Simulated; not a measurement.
## Al started midway between two neighbours in cubic perovskite NaTaO3, 41 atoms, charge +2

Computed with an electronic-structure code, DFT, r2SCAN, PAW, plane waves.

Input:

```yaml
crystal:
  lattice:
    - [7.890212, 0.000000, 0.000000]
    - [0.000000, 7.890212, 0.000000]
    - [0.000000, 0.000000, 7.890212]
  atoms:
    - { symbol: Na, position: [0.983580, 0.984014, 0.999992] }
    - { symbol: Na, position: [0.991686, 0.992728, 0.511327] }
    - { symbol: Na, position: [0.977512, 0.511867, 0.002740] }
    - { symbol: Na, position: [0.986421, 0.503264, 0.505486] }
    - { symbol: Na, position: [0.511093, 0.977971, 0.002956] }
    - { symbol: Na, position: [0.502620, 0.986975, 0.505201] }
    - { symbol: Na, position: [0.513999, 0.514471, 0.015271] }
    - { symbol: Na, position: [0.580410, 0.582668, 0.496587], spin: 0.111 }
    - { symbol: Ta, position: [0.225431, 0.226228, 0.231309], spin: 0.111 }
    - { symbol: Ta, position: [0.226629, 0.227332, 0.772558], spin: 0.111 }
    - { symbol: Ta, position: [0.256471, 0.738595, 0.260158] }
    - { symbol: Ta, position: [0.259292, 0.733698, 0.755011] }
    - { symbol: Ta, position: [0.737913, 0.257177, 0.260141] }
    - { symbol: Ta, position: [0.733073, 0.259788, 0.754992] }
    - { symbol: Ta, position: [0.761472, 0.762038, 0.244906] }
    - { symbol: Ta, position: [0.760415, 0.760900, 0.751580] }
    - { symbol: O, position: [0.285686, 0.286095, 0.000415] }
    - { symbol: O, position: [0.201701, 0.202591, 0.499145], spin: 0.111 }
    - { symbol: O, position: [0.271655, 0.690017, 0.995648] }
    - { symbol: O, position: [0.237100, 0.784665, 0.497618] }
    - { symbol: O, position: [0.689258, 0.271634, 0.995642] }
    - { symbol: O, position: [0.784277, 0.238292, 0.497544] }
    - { symbol: O, position: [0.738422, 0.739512, 0.996082] }
    - { symbol: O, position: [0.778419, 0.778548, 0.495099] }
    - { symbol: O, position: [0.991087, 0.253691, 0.203185] }
    - { symbol: O, position: [0.991175, 0.254236, 0.793980] }
    - { symbol: O, position: [0.007382, 0.744029, 0.223386] }
    - { symbol: O, position: [0.007302, 0.745360, 0.765839] }
    - { symbol: O, position: [0.485805, 0.261429, 0.321504], spin: 0.111 }
    - { symbol: O, position: [0.484927, 0.259533, 0.676714], spin: 0.111 }
    - { symbol: O, position: [0.504115, 0.751410, 0.262389] }
    - { symbol: O, position: [0.504702, 0.753812, 0.726317] }
    - { symbol: O, position: [0.251290, 0.991727, 0.203224] }
    - { symbol: O, position: [0.252215, 0.991790, 0.794043] }
    - { symbol: O, position: [0.262464, 0.486393, 0.321545], spin: 0.111 }
    - { symbol: O, position: [0.260563, 0.485481, 0.676687], spin: 0.111 }
    - { symbol: O, position: [0.745082, 0.008068, 0.223690] }
    - { symbol: O, position: [0.746401, 0.007932, 0.765376] }
    - { symbol: O, position: [0.748935, 0.504835, 0.262016] }
    - { symbol: O, position: [0.751676, 0.505356, 0.726515] }
    - { symbol: Al, position: [0.362884, 0.362689, 0.499887], spin: 0.111 }
  symmetry: { detect: false }
kpoints:
  mp_grid: { grid: [1, 1, 1], shift: [0.25, 0.25, 0.25] }
hamiltonian:
  xc: r2scan
total_charge: 2
magnetization:
  spin_polarized: true
scf:
  occupations: { method: fermi_dirac, width: 0.01 }
output:
  forces: true
  eigenvalues: true
  populations: true
  charged_corrections: { epsilon: 50 }
  eigenstates: { kpoints: [[0.25, 0.25, 0.25]], e_range: [-6.0, 6.0], localisation: true }
```

Command:

```sh
dft run in.yaml --threads 7 --pin off --max-ram 13300MiB --runs-dir r --events-out ev --progress --plain
```

The program printed, less machine lines and repeats, with […] for rows cut from tables:

```
Pseudopotentials: kind: paw
Functional definition: r2SCAN
  parameter k0 = 0.174
  parameter k1 = 0.065
  parameter a1 = 4.9479
  exchange = r2scan_x(k0 = k0, k1 = k1, a1 = a1)
  correlation = r2scan_c
Crystal: 41 atoms, lattice volume = 491.209 Å³
Basis set: ecut = 500 eV, 12533 PW (Γ), exchange–correlation on 240×240×240 points (64 copies of the dense FFT grid, shifted against one another)
Bands: 202, of which v1, the nominal top of the filled ones, is band 161 counted from 1 (160 counted from 0)
Symmetry: 1 space group operations
k-points: 1
Non-local potential: Na, projectors of the file, l = 0: 3, l = 1: 2, l = 2: 1
Non-local potential: Ta, projectors of the file, l = 0: 3, l = 1: 2, l = 2: 2, l = 3: 1
Non-local potential: O, projectors of the file, l = 0: 2, l = 1: 2, l = 2: 1
Non-local potential: Al, projectors of the file, l = 0: 2, l = 1: 2, l = 2: 1
PAW form: soft (Blöchl's): semilocal exchange-correlation on the pseudo side does not see the compensation charge
PAW frozen core: Na, regenerated for the run's functional (the file was generated under x = pbe(κ = 0.804, μ = 0.2195149727645171), c = pbe(β = 0.06672455060314922))
PAW frozen core: Ta, regenerated for the run's functional (the file was generated under x = pbe(κ = 0.804, μ = 0.2195149727645171), c = pbe(β = 0.06672455060314922))
PAW frozen core: O, regenerated for the run's functional (the file was generated under x = pbe(κ = 0.804, μ = 0.2195149727645171), c = pbe(β = 0.06672455060314922))
PAW frozen core: Al, regenerated for the run's functional (the file was generated under x = pbe(κ = 0.804, μ = 0.2195149727645171), c = pbe(β = 0.06672455060314922))
PAW one-centre angular grid: Na, 302 points (default); XC on 339 of its mesh's 2595 points in the sphere
PAW one-centre angular grid: Ta, 590 points (default); XC on 160 Gauss nodes
PAW one-centre angular grid: O, 302 points (default); XC on 160 Gauss nodes
PAW one-centre angular grid: Al, 302 points (default); XC on 160 Gauss nodes
Initial density: superposition of atomic densities (chi_scale 0.1, normalization cell, long waves kept (reshape's long-wave potential 0.21 eV rms))
Starting moments: Σ|m| = 0.999 μB on 9 of 41 sites
Initial wavefunctions: pseudopotential atomic-orbital guess
Functional: x = r2scan, c = r2scan; τ floored in thin density (d = 2e-4 eV/Å³)
SCF iter   1: F=—  HF=-105715.475351 eV  |F-HF|=—  |Δ(HF+E_count)|=         —  Δρ=4.34e-2 (↑4.34e-2 ↓4.25e-2)  dr2=3.63e1  dr2_τ=7.21e-1  dr2_m=4.05e-2  M=0.162 μB ∫|m|=0.373 μB  β_m=0.36  ethr=3.10e-3  ⟨swp⟩=6.0  Hψ=1561  notcnv=0  defer=35
Mixer restart at iter 1: flushing history
preconditioner: auto → Kerker (q_TF=auto, 2.542 Å⁻¹)  [metal: Δε(μ)=0.007 eV  Ē_g=13.037 eV  σ=0.010 eV  W_gap=0.16  n_scr=146 (ndim 8)  ℏωp=23.3 eV  f_vac=0.000  D(μ)=48.68/eV (n_scr^D=618)]
spin=Collinear: Kerker preconditioning applied to the charge; magnetization (m = ρ↑ − ρ↓) channel mixes plain (no charge-response kernel on spin).
SCF iter   2: F=—  HF=-105715.035788 eV  |F-HF|=—  |Δ(HF+E_count)|=   4.40e-1  Δρ=2.98e-2 (↑2.98e-2 ↓2.92e-2)  dr2=1.92e1  dr2_τ=1.83e-1  dr2_m=6.22e-2  M=0.744 μB ∫|m|=0.857 μB  β_m=0.30  ethr=3.10e-3  ⟨swp⟩=2.0  Hψ=778  notcnv=0  defer=72  κ⁻¹=1.0e0(r=1)
preconditioner: auto → Resta (q_TF=auto, 2.542 Å⁻¹)  ε∞=4.2  [insulator: Δε(μ)=0.038 eV  Ē_g=12.988 eV  σ=0.010 eV  W_gap=0.74  n_scr=146 (ndim 8)  ℏωp=23.3 eV  f_vac=0.000  D(μ)=22.33/eV (n_scr^D=178)  ε∞_Penn≈4.2]
spin=Collinear: Resta preconditioning applied to the charge; magnetization (m = ρ↑ − ρ↓) channel mixes plain (no charge-response kernel on spin).
SCF iter   3: F=—  HF=-105718.695916 eV  |F-HF|=—  |Δ(HF+E_count)|=    3.66e0  Δρ=1.48e-2 (↑1.43e-2 ↓1.48e-2)  dr2=4.64e0  dr2_τ=5.06e-2  dr2_m=1.78e-2  M=0.998 μB ∫|m|=1.047 μB  β_m=1.00  ethr=3.10e-3  ⟨swp⟩=2.0  Hψ=656  notcnv=0  defer=72  κ⁻¹=1.0e-1(r=2)
SCF iter   4: F=—  HF=-105721.001200 eV  |F-HF|=—  |Δ(HF+E_count)|=    2.31e0  Δρ=8.69e-3 (↑8.69e-3 ↓7.87e-3)  dr2=1.11e0  dr2_τ=1.47e-2  dr2_m=1.51e-2  M=0.999 μB ∫|m|=1.103 μB  β_m=1.00  ethr=1.45e-3  ⟨swp⟩=3.5  Hψ=679  notcnv=0  defer=66  κ⁻¹=3.7e-2(r=3)
SCF iter   5: F=—  HF=-105721.343840 eV  |F-HF|=—  |Δ(HF+E_count)|=   3.43e-1  Δρ=5.09e-3 (↑5.09e-3 ↓5.01e-3)  dr2=4.86e-1  dr2_τ=4.54e-3  dr2_m=3.78e-3  M=1.000 μB ∫|m|=1.147 μB  β_m=1.00  ethr=3.47e-4  ⟨swp⟩=2.0  Hψ=618  notcnv=0  defer=66  κ⁻¹=8.6e-3(r=4)
SCF iter   6: F=—  HF=-105721.394737 eV  |F-HF|=—  |Δ(HF+E_count)|=   5.09e-2  Δρ=2.53e-3 (↑2.23e-3 ↓2.53e-3)  dr2=1.10e-1  dr2_τ=1.40e-3  dr2_m=1.23e-3  M=1.000 μB ∫|m|=1.172 μB  β_m=1.00  ethr=1.51e-4  ⟨swp⟩=3.0  Hψ=647  notcnv=0  defer=66  κ⁻¹=3.1e-3(r=5)
SCF iter   7: F=—  HF=-105721.403562 eV  |F-HF|=—  |Δ(HF+E_count)|=         —  Δρ=1.72e-3 (↑1.72e-3 ↓1.19e-3)  dr2=4.47e-2  dr2_τ=7.44e-4  dr2_m=3.16e-3  M=1.000 μB ∫|m|=1.201 μB  β_m=1.00  ethr=3.42e-5  ⟨swp⟩=2.5  Hψ=526  notcnv=0  defer=66
Mixer restart at iter 7: flushing history
SCF iter   8: F=—  HF=-105721.413873 eV  |F-HF|=—  |Δ(HF+E_count)|=   1.03e-2  Δρ=1.43e-3 (↑1.43e-3 ↓8.74e-4)  dr2=4.40e-2  dr2_τ=3.21e-4  dr2_m=1.25e-3  M=1.000 μB ∫|m|=1.204 μB  β_m=1.00  ethr=1.39e-5  ⟨swp⟩=2.5  Hψ=733  notcnv=0  defer=66  κ⁻¹=1.0e0(r=1)
SCF iter   9: F=—  HF=-105721.415506 eV  |F-HF|=—  |Δ(HF+E_count)|=   1.63e-3  Δρ=9.76e-4 (↑9.76e-4 ↓7.67e-4)  dr2=2.63e-2  dr2_τ=1.63e-4  dr2_m=2.59e-4  M=1.000 μB ∫|m|=1.203 μB  β_m=1.00  ethr=1.37e-5  ⟨swp⟩=2.0  Hψ=420  notcnv=0  defer=66  κ⁻¹=5.3e-1(r=2)
SCF iter  10: F=—  HF=-105721.419247 eV  |F-HF|=—  |Δ(HF+E_count)|=   3.74e-3  Δρ=7.12e-4 (↑7.12e-4 ↓4.00e-4)  dr2=8.20e-3  dr2_τ=1.20e-4  dr2_m=5.27e-4  M=1.000 μB ∫|m|=1.205 μB  β_m=1.00  ethr=8.20e-6  ⟨swp⟩=3.0  Hψ=424  notcnv=0  defer=66  κ⁻¹=9.5e-4(r=3)
SCF iter  11: F=—  HF=-105721.420320 eV  |F-HF|=—  |Δ(HF+E_count)|=   1.07e-3  Δρ=2.58e-4 (↑2.57e-4 ↓2.58e-4)  dr2=1.73e-3  dr2_τ=2.08e-5  dr2_m=1.19e-5  M=1.000 μB ∫|m|=1.208 μB  β_m=1.00  ethr=2.55e-6  ⟨swp⟩=3.0  Hψ=719  notcnv=0  defer=66  κ⁻¹=4.8e-4(r=4)
SCF iter  12: F=—  HF=-105721.420990 eV  |F-HF|=—  |Δ(HF+E_count)|=   6.69e-4  Δρ=1.80e-4 (↑1.80e-4 ↓1.16e-4)  dr2=5.68e-4  dr2_τ=8.76e-6  dr2_m=4.15e-5  M=1.000 μB ∫|m|=1.208 μB  β_m=1.00  ethr=5.39e-7  ⟨swp⟩=2.5  Hψ=675  notcnv=0  defer=66  κ⁻¹=3.9e-4(r=5)
SCF iter  13: F=—  HF=-105721.420999 eV  |F-HF|=—  |Δ(HF+E_count)|=   9.73e-6  Δρ=9.16e-5 (↑9.16e-5 ↓6.28e-5)  dr2=1.23e-4  dr2_τ=1.47e-6  dr2_m=5.22e-6  M=1.000 μB ∫|m|=1.208 μB  β_m=1.00  ethr=1.77e-7  ⟨swp⟩=2.0  Hψ=646  notcnv=0  defer=66  κ⁻¹=3.7e-4(r=6)
SCF iter  14: F=—  HF=-105721.421022 eV  |F-HF|=—  |Δ(HF+E_count)|=   2.29e-5  Δρ=6.30e-5 (↑6.30e-5 ↓4.46e-5)  dr2=6.32e-5  dr2_τ=7.53e-7  dr2_m=2.82e-6  M=1.000 μB ∫|m|=1.209 μB  β_m=1.00  ethr=3.83e-8  ⟨swp⟩=2.0  Hψ=656  notcnv=0  defer=66  κ⁻¹=1.4e-4(r=7)
SCF iter  15: F=—  HF=-105721.421038 eV  |F-HF|=—  |Δ(HF+E_count)|=   1.56e-5  Δρ=2.17e-5 (↑2.12e-5 ↓2.17e-5)  dr2=4.99e-6  dr2_τ=1.81e-7  dr2_m=1.06e-6  M=1.000 μB ∫|m|=1.208 μB  β_m=1.00  ethr=1.97e-8  ⟨swp⟩=2.0  Hψ=721  notcnv=0  defer=66  κ⁻¹=2.8e-5(r=8)
SCF iter  16: F=—  HF=-105721.421042 eV  |F-HF|=—  |Δ(HF+E_count)|=   4.44e-6  Δρ=1.45e-5 (↑1.45e-5 ↓1.06e-5)  dr2=3.21e-6  dr2_τ=5.94e-8  dr2_m=2.34e-7  M=1.000 μB ∫|m|=1.208 μB  β_m=1.00  ethr=1.55e-9  ⟨swp⟩=2.0  Hψ=697  notcnv=0  defer=66  κ⁻¹=7.9e-6(r=8)
SCF iter  17: F=—  HF=-105721.421044 eV  |F-HF|=—  |Δ(HF+E_count)|=   1.91e-6  Δρ=5.84e-6 (↑5.78e-6 ↓5.84e-6)  dr2=6.25e-7  dr2_τ=1.14e-8  dr2_m=5.85e-9  M=1.000 μB ∫|m|=1.208 μB  β_m=1.00  ethr=1.00e-9  ⟨swp⟩=2.0  Hψ=712  notcnv=0  defer=66  κ⁻¹=5.5e-6(r=8)
SCF iter  18: F=—  HF=-105721.421045 eV  |F-HF|=—  |Δ(HF+E_count)|=   8.17e-7  Δρ=3.33e-6 (↑3.33e-6 ↓2.86e-6)  dr2=2.03e-7  dr2_τ=2.83e-9  dr2_m=5.77e-9  M=1.000 μB ∫|m|=1.208 μB  β_m=1.00  ethr=1.95e-10  ⟨swp⟩=2.0  Hψ=571  notcnv=0  defer=66  κ⁻¹=6.0e-6(r=8)
SCF iter  19: F=—  HF=-105721.421045 eV  |F-HF|=—  |Δ(HF+E_count)|=   8.04e-8  Δρ=1.46e-6 (↑1.46e-6 ↓1.46e-6)  dr2=5.97e-8  dr2_τ=5.62e-10  dr2_m=4.69e-10  M=1.000 μB ∫|m|=1.208 μB  β_m=1.00  ethr=6.32e-11  ⟨swp⟩=2.0  Hψ=665  notcnv=0  defer=66  κ⁻¹=9.0e-6(r=8)
SCF iter  20: F=—  HF=-105721.421045 eV  |F-HF|=—  |Δ(HF+E_count)|=  8.73e-10  Δρ=8.81e-7 (↑8.81e-7 ↓7.88e-7)  dr2=1.79e-8  dr2_τ=2.49e-10  dr2_m=7.79e-10  M=1.000 μB ∫|m|=1.208 μB  β_m=1.00  ethr=1.86e-11  ⟨swp⟩=11.0  Hψ=2005  notcnv=0  κ⁻¹=7.3e-6(r=8)
SCF iter  21: F=-105721.421045 eV  HF=-105721.421045 eV  |F-HF|=2.88e-9  |Δ(HF+E_count)|=  1.60e-10  Δρ=6.11e-7 (↑6.11e-7 ↓4.87e-7)  dr2=5.78e-9  dr2_τ=1.06e-10  dr2_m=3.07e-10  M=1.000 μB ∫|m|=1.208 μB  ethr=5.59e-12  ⟨swp⟩=3.0  Hψ=898  notcnv=0
SCF 1 converged in 21 iterations: F = -105721.421045 eV  dr2 = 5.78e-9
  greatest PAW one-centre occupation: 1.000 electrons in one spin orbital (limit 2), on the Na atom at site 7 (counted from 0), in its partial waves of l = 0
this state was not tested for a lower state beside it, because the mixer in use, unlike msr1, does not test its closes by its own steps (another_mixer; see scf.mixing.algorithm and scf.lower_state_search)
NSCF: frozen V_eff on 1 k-points
SCF converged after 21 iterations
Magnetization: 1.0000 μB (161.0000 up, 160.0000 down)
Absolute magnetization: 1.2104 μB (∫|ρ↑−ρ↓|, with the PAW one-centre terms)
Spin contamination: 0.0029 ħ² per cell (⟨S²⟩ above its minimum at these occupations)
Per-site moments (μB) at R_I (Å): [(0.0014709023318352536, 1.0671322457533026), (0.0003493227800015626, 0.9671326435035138), (0.00034356391766156806, 1.046966016025945), (0.0004060997257708603, 1.049428571066118), (0.0003533632534648654, 1.0515299490431438), (0.0003953253118827259, 1.0458804863756275), (0.00028886575244870753, 0.9760452026067314), (0.0013867121995592762, 0.906533841817571), (0.068
Free energy (F): -105721.421045 eV
Harris-Foulkes:  -105721.421045 eV  (|F-HF|=2.88e-9)
Internal energy: -105721.421033 eV  (E = F + TS)
E sigma→0 (E₀):  -105721.421039 eV
Entropy (-TS):   -0.000012 eV (-0.000 meV/atom)
Fermi energy:    11.018923 eV
--- Per-component energies (eV) ---
  E_band       = -3506.430631
  E_kinetic    = 8116.520696
  E_local      = -23682.902992  (includes V_loc(G=0)·N_el)
  E_nonlocal   = 2180.492570
  E_hartree    = 8313.242841
  E_xc         = -3714.715697
  E_vxc        = -4766.423130  (∫ρ·V_xc dr)
  E_paw        = -73835.967954  (= ΣΔE_a)
  E_vpaw       = -2273.737004  (= ΣTr[D̂ρ^β])
  E_aug_tail   = 0.025033  (compensation charges beyond the density's cutoff)
  E_vtau       = 293.107332  (kinetic-family band-sum trace: ∫τ·v_τ [+ j·A + Jᵃ·Aᵃ] dr)
  E_ewald      = -23091.028459
  E_core_change = -7.087070  (= ΣΔE_core)
  E_smearing   = -0.000012  (= −TS)
  E_closure    = -0.000000  (closes the sum)
  E_deformation_potential = 34.280089  (in the stress; not in F)
  Σ components = -105721.421045   (vs F -105721.421045, Δ=0.00e0)
--- Forces (eV/Å), atoms counted from 1 ---
  atom   1  Na     0.00249257     0.00377966     0.01027432
  atom   2  Na     0.00973146     0.00850946     0.00400025
  atom   3  Na    -0.00222718    -0.00545719     0.00765125
  atom   4  Na     0.00360410    -0.00753606    -0.00271926
  atom   5  Na    -0.00344763    -0.00253711     0.00686911
  atom   6  Na    -0.00713473     0.00206617    -0.00246231
  atom   7  Na     0.00059732    -0.00178165     0.00738708
  atom   8  Na    -0.01785963    -0.01303473    -0.00781277
  atom   9  Ta    -0.08442704    -0.06632368    -0.07065927
  atom  10  Ta    -0.06522514    -0.05685607     0.06325527
  atom  11  Ta    -0.00324886     0.07289085     0.02204205
  atom  12  Ta    -0.00709222     0.02135170     0.03188261
  atom  13  Ta     0.08073815    -0.00239895     0.02312261
  atom  14  Ta     0.02097896    -0.00280883     0.03378283
  atom  15  Ta     0.04343009     0.04530482    -0.01239725
  atom  16  Ta     0.02685209     0.03176044     0.05305637
  atom  17  O      0.01997732     0.01751558    -0.04993500
  atom  18  O      0.13708953     0.13631626     0.04319428
  atom  19  O      0.01492053    -0.04125654    -0.05082565
  atom  20  O     -0.00918814     0.03383919    -0.01696062
  atom  21  O     -0.04358338     0.01575987    -0.05791510
  atom  22  O      0.03221772    -0.01080880    -0.01366978
  atom  23  O     -0.01002067    -0.01254668    -0.00455554
  atom  24  O     -0.02023687    -0.01911254    -0.01501033
  atom  25  O      0.01638091     0.00988059    -0.02937181
  atom  26  O      0.08557531     0.00486852     0.03834094
  atom  27  O     -0.08866487    -0.00345763    -0.01557997
  atom  28  O     -0.05622742     0.00179504     0.01356075
  atom  29  O     -0.04545274     0.04916660     0.12111479
  atom  30  O     -0.07018549     0.06223191    -0.10680148
  atom  31  O      0.03072763    -0.01534100     0.02853954
  atom  32  O      0.00864068    -0.01820998    -0.03478839
  atom  33  O      0.01212971     0.00824497    -0.03084706
  atom  34  O      0.00206009     0.07668510     0.03897220
  atom  35  O      0.05590587    -0.04127208     0.12175113
  atom  36  O      0.06121935    -0.06867604    -0.10490400
  atom  37  O     -0.00230985    -0.09193713    -0.01667513
  atom  38  O      0.00391184    -0.06264661     0.01596113
  atom  39  O     -0.01590162     0.03393940     0.03253872
  atom  40  O     -0.02146418     0.00839797    -0.03577671
  atom  41  Al    -0.09519564    -0.10034040    -0.03798639
  max |Σ_I F_I| component: 3.57e-4 eV/Å
--- Charged-cell corrections in eV (Makov–Payne, q = +2.000 e, ε = 50.000) ---
  F (periodic)     = -105721.421045  (uncorrected; the corrections below are reported, never added to it)
  E_corr1          = +0.207123  (monopole, q²α_M/2εL)
  F Makov-Payne    = -105721.213922  (F + E_corr1; no measured alignment; for a localised charge, not one spread in a band: unchecked)
--- Band table (eV) ---
  k-point 0 ↑: bands = ["-61.8995", "-61.8091", "-61.6673", "-61.6669", "-61.6326", "-61.6324", "-61.5209", "-61.5028", "-44.6777", "-44.1429", "-44.1017", "-44.0893", "-44.0279", "-44.0194", "-43.8223", "-43.7239", "-27.9294", "-27.8364", "-27.8354", "-27.7958", "-27.7640", "-27.7317", "-27.5472", "-27.5463", "-27.5365", "-27.5338", "-27.5254", "-27.5244", "-27.5184", "-27.5124", "-27.5085", "-27 …
  k-point 0 ↓: bands = ["-61.8317", "-61.7185", "-61.6054", "-61.6045", "-61.5652", "-61.5641", "-61.4786", "-61.4584", "-44.6765", "-44.1425", "-44.1016", "-44.0892", "-44.0278", "-44.0194", "-43.8222", "-43.7237", "-27.8380", "-27.7833", "-27.6830", "-27.6760", "-27.6398", "-27.5781", "-27.5015", "-27.5012", "-27.4686", "-27.4638", "-27.4540", "-27.4334", "-27.4322", "-27.4009", "-27.3993", "-27 …
--- Löwdin populations: 41 sites ---
  site symbol       q [e]    m [muB]
     0     Na      8.2161     0.0021
     1     Na      8.2226     0.0021
     2     Na      8.2204     0.0021
     3     Na      8.2058     0.0019
     4     Na      8.2201     0.0021
     5     Na      8.2059     0.0019
     6     Na      8.2243     0.0025
     7     Na      8.2148     0.0039
     8     Ta     11.2331     0.1866
     9     Ta     11.2163     0.1369
    10     Ta     11.2016     0.1411
    11     Ta     11.1973     0.1294
    12     Ta     11.2009     0.1392
    13     Ta     11.1968     0.1285
    14     Ta     11.2440     0.0891
    15     Ta     11.2471     0.0930
    16      O      6.6800    -0.0051
    17      O      6.8436     0.0006
    18      O      6.7773    -0.0032
    19      O      6.7469    -0.0066
    20      O      6.7773    -0.0031
    21      O      6.7469    -0.0066
    22      O      6.7633    -0.0036
    23      O      6.8219    -0.0023
    24      O      6.6989    -0.0118
    25      O      6.7010    -0.0079
    26      O      6.7552    -0.0059
    27      O      6.7577    -0.0053
    28      O      6.8006     0.0010
    29      O      6.7997     0.0029
    30      O      6.7914    -0.0022
    31      O      6.7865    -0.0029
    32      O      6.6987    -0.0119
    33      O      6.7006    -0.0080
    34      O      6.8006     0.0010
    35      O      6.7998     0.0030
    36      O      6.7552    -0.0060
    37      O      6.7577    -0.0052
    38      O      6.7904    -0.0021
    39      O      6.7857    -0.0029
    40     Al      1.8627     0.0146
  spilling = 0.004154 (of n_electrons = 321.000000)
```

Absolute energies hang on the potentials; compare differences alone.

The atoms are those of an earlier PBEsol relaxation. One k point and one spin start were run, so the state needn't be the lowest, and an added charge can sit in a band of the host.

Time: 45 s of wall time on 7 threads of a Neoverse-V2 processor, on a host shared with other runs; peak host memory 2.5 GiB.
